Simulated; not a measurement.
**A sheet of CaF2 under strain**

A free-standing layer, 3 atoms in a cell of 3.592 × 3.592 Å at 120° (1T type), 1.93 Å between its outer nuclei, built from a prototype, its stability not tested in these runs. The program: PBE+D3(BJ), PAW, 420 eV, 6×6×1 mesh. It is strained by x per cent equally along both axes, atoms relaxed; y is the tensile stress along x per length. The small cell can't ripple, as a free sheet would under compression.

| x (%) | y (N/m) |
| --- | --- |
| -4.0 | -2.80 |
| -2.0 | -1.33 |
| 0.0 | -0.02 |
| 2.0 | 1.13 |
| 4.0 | 2.13 |
| 7.0 | ? |

Problem. Fit y = c1 x + c2 x² to the other rows, give the stiffness, and predict the missing row.

Solution. Least squares on the rows shown. y = 0.6160 x − 0.02118 x². The stiffness C11 + C12 is 100 c1 = 62 N/m, and the parabola would peak at x = 15 %, far outside the rows, so that is no strength. At x = 7.0 the fit asked for gives 3.27 N/m. The run gave 3.42 N/m, so the fit is 0.15 N/m too low, 2.4 % of the span of the series, against an rms of 0.01 N/m on the fitted rows. The row lies outside the fitted range. With a term in x³ added, a fit to the same known rows predicts 3.30 N/m, no real gain.

Wall times with 3 atoms in the input, where recorded: PBE+D3(BJ) cell relaxation, 8.9 s; PBE+D3(BJ) relaxation (5 runs), 12 to 20 s each. They ran on one thread of Arm Neoverse V1. The times give a sense of scale, and aren't a controlled comparison. The hosts were shared with other jobs. The program was a development build.
